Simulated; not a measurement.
Theory: DFT PBE, scalar-relativistic, plane waves, PAW. All cells share a 420 eV cutoff and Γ-centred k meshes spaced at most about 0.3 Å⁻¹ (about 0.25 or finer for metals, 2π included). No spin polarisation.

All energies are static (0 K, no zero-point motion).

Task: Order these relaxed structures of Sc₃BP₄ by energy, lowest first, with the energy over the lowest of them.
1.

```
Sc B P
1.0
     6.33074    0.00000    0.00000
     0.00000    6.33074    0.00000
     0.00000    0.00000    6.74131
Sc B P
6 2 8
Direct
  0.50000 0.00000 0.09107
  0.00000 0.50000 0.90893
  0.50000 0.50000 0.50000
  0.50000 0.00000 0.59107
  0.00000 0.50000 0.40893
  0.00000 0.00000 0.00000
  0.50000 0.50000 0.00000
  0.00000 0.00000 0.50000
  0.34198 0.71389 0.83083
  0.28611 0.34198 0.16917
  0.65802 0.28611 0.83083
  0.71389 0.65802 0.16917
  0.21389 0.84198 0.33083
  0.15802 0.21389 0.66917
  0.78611 0.15802 0.33083
  0.84198 0.78611 0.66917
```

2.

```
Sc B P
1.0
    -3.20783    3.20783    3.20783
     3.20783   -3.20783    3.20783
     3.20783    3.20783   -3.20783
Sc B P
3 1 4
Direct
  0.00000 0.50000 0.50000
  0.50000 0.00000 0.50000
  0.50000 0.50000 0.00000
  0.00000 0.00000 0.00000
  0.62887 0.62887 0.62887
  0.00000 0.00000 0.37113
  0.00000 0.37113 0.00000
  0.37113 0.00000 0.00000
```

Result: 1 (0 meV/atom), 2 (74 meV/atom). Forms: cell 1 P-42_1c; cell 2 I-43m. Counting P atoms around B and Sc (those within 1.25 times the shortest such distance or 1.15 times the sum of covalent radii, 1.27 where that leaves under three; a plus sign parts nearer from farther groups; a slash parts the counts of unlike sites): cell 1 has Sc 6/8, B 4; cell 2 has Sc 4+4, B 4. Both come from invented guesses. The lowest form computed isn't among them: it has Sc and B ordered on rock salt sites, space group R3m (No. 160), 18.7 Å³/atom and lies 129 meV/atom below the best shown.

Cells relaxed within their symmetry can be saddle points. Some types were kept out of the candidates beforehand, so the set may lack a known form.
